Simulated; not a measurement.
## Two states of NiO

```xyz
4
Lattice="2.0777 2.0777 0.0000 -2.0777 2.0777 0.0000 0.0000 0.0000 4.1554" Properties=species:S:1:pos:R:3 pbc="T T T"
Ni    0.0000    0.0000    0.0000
Ni    0.0000    2.0777    2.0777
O     0.0000    0.0000    2.0777
O     0.0000    2.0777    0.0000
```

Method: PBE, with U_eff = 6.57 eV on Ni d (all-electron-ortho-atomic projectors); PAW, plane waves to 420 eV, 7×7×5 Γ-centred mesh, fermi-dirac occupations (width 0.0402 eV), atoms fixed.

State A: Ni1 up, Ni2 up (collinear spin). State B: Ni1 up, Ni2 down (collinear spin).

Problem. Compare the two self-consistent states.

Solution. State A is lower by 4.6 meV an atom at zero smearing.

| state | free energy (meV/atom) | largest moment in a small sphere (μB) | net moment (μB/cell) | gap on mesh (eV) | pressure (GPa) | largest force (eV/Å) |
| --- | --- | --- | --- | --- | --- | --- |
| A | 0.0 | 1.72 | 4.00 | 2.44 | 17.7 | 0.00 |
| B | 4.6 | 1.73 | 0.00 | 2.58 | 17.8 | 0.00 |

Origin: a known structure type with other elements, at an estimated volume, so it need not be a known compound. Caveats: atoms or cell far from equilibrium; gaps of Fe, Co and Ni magnets come out low on these datasets; an odd or shifted mesh can miss the band edges, so this level's true gap may be smaller.

Run times: of two timed runs behind this (inputs of 4 atoms), the shorter needed 18 s of wall time and the longer 20 s, on one thread (processor not recorded). The program was a development build.
